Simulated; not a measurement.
**rocksalt-structured ThH**

The computed numbers are results of r²SCAN, scalar-relativistic (no spin polarisation) in a plane-wave PAW code at 500 eV, 12×12×12 k-mesh, Gaussian smearing of 0.05 eV; PAW files: the program's generated set soft_2.

```
Th H
1.0
     0.00000    2.59351    2.59351
     2.59351    0.00000    2.59351
     2.59351    2.59351    0.00000
Th H
1 1
Direct
  0.50000 0.50000 0.50000
  0.00000 0.00000 0.00000
```

This is a trial structure made by placing the elements on a prototype's sites, so it needn't be the stable form.

The cell is relaxed to zero pressure at this level.

The cell has space group Fm-3m (read at 0.01 Å). In it the stress is 0.00, 0.00, 0.00, 0.00, 0.00, 0.00 GPa and the largest force component 0.000 eV/Å. Each change below starts from this cell, without further relaxation. Stress is in GPa, positive in compression, in the order xx, yy, zz, yz, xz, xy; energies are counted from the cell above and are free energies with the smearing's entropy, which match forces and stress in a metal.

What happens when atom 1 (Th) is moved by 0.08 Å along y?

The energy changes by 5.2 meV per cell, and the force on it along the shift is -0.130 eV/Å (−F/u = 1.63 eV/Å²). Stress: -0.05, 0.32, -0.05, 0.00, 0.00, 0.00.
```
atom  Fx (eV/Å)      Fy     Fz
 Th1      0.000  -0.130  0.000
  H2      0.000   0.130  0.000
```
In a harmonic crystal the energy would rise by −½F·u = ½ × 1.63 × 0.08² eV = 5.2 meV, which matches.

A single strain component, atoms carried along, gave the stress -0.01, 0.01, 0.01, -0.59, 0.00, 0.00. Which component, and about how large?

An engineering strain of 1 % in yz; the energy changes by 0.6 meV per cell.

All atoms and the cell are disturbed at random:
```
CELL_PARAMETERS angstrom
0.02796 2.62409 2.62115
2.64193 0.00745 2.64167
2.56995 2.57262 0.07943
ATOMIC_POSITIONS crystal
Th 0.49499 0.49766 0.48338
H 0.00501 0.00234 0.01662
```
Give the energy change, the stress and the forces.

33.3 meV per cell; stress 0.57, 0.62, 0.16, -1.33, -2.18, 1.04 GPa.
```
atom  Fx (eV/Å)      Fy      Fz
 Th1      0.152   0.177   0.053
  H2     -0.152  -0.177  -0.053
```

No spin–orbit coupling, a notable omission for heavy elements. The cell is a metal with an odd number of electrons, and spin polarisation wasn't tried.

Run times: 4 timed runs behind this (r2SCAN single point; inputs of 2 atoms) took 7.6 to 34 s of wall time each, on 2 threads of Arm Neoverse V2. Launch command: `dft run input.yaml --threads 2 --pin off --max-ram 3072MiB --backend cpu --events-out ev --progress --plain --runs-dir out`. The hosts were shared with other jobs. The program was a development build.
